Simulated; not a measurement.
Equation of state of titanium, hcp

These are results of DFT, PBE, plane waves (420 eV) with PAW, scalar-relativistic, not measurements.

The cell is scaled uniformly from the relaxed one, with fractional coordinates and shape fixed. Energies are extrapolated to zero smearing, pressures are those at the given smearing. Magnetic state: spin not included.

| V (Å³/atom) | E − E₀ (meV/atom) | P (GPa) |
| --- | --- | --- |
| 15.326 | 102.9 | 17.78 |
| 16.022 | 42.1 | 10.74 |
| 16.719 | 9.4 | 4.88 |
| 17.415 | 0.0 | 0.00 |
| 18.112 | 10.0 | -4.05 |
| 18.809 | 36.2 | -7.42 |
| 19.505 | 75.8 | -10.21 |

(1) Fit a third-order Birch-Murnaghan equation.

## Answers

(1) V₀ = 17.38 Å³/atom, B₀ = 112 GPa, B₀′ = 3.6.

Timing: 7 timed runs behind this (PBE equation of state; inputs of 2 atoms) took 6.3 to 16 s of wall time each (median 12 s), on one thread (processor not recorded). The program was a development build.
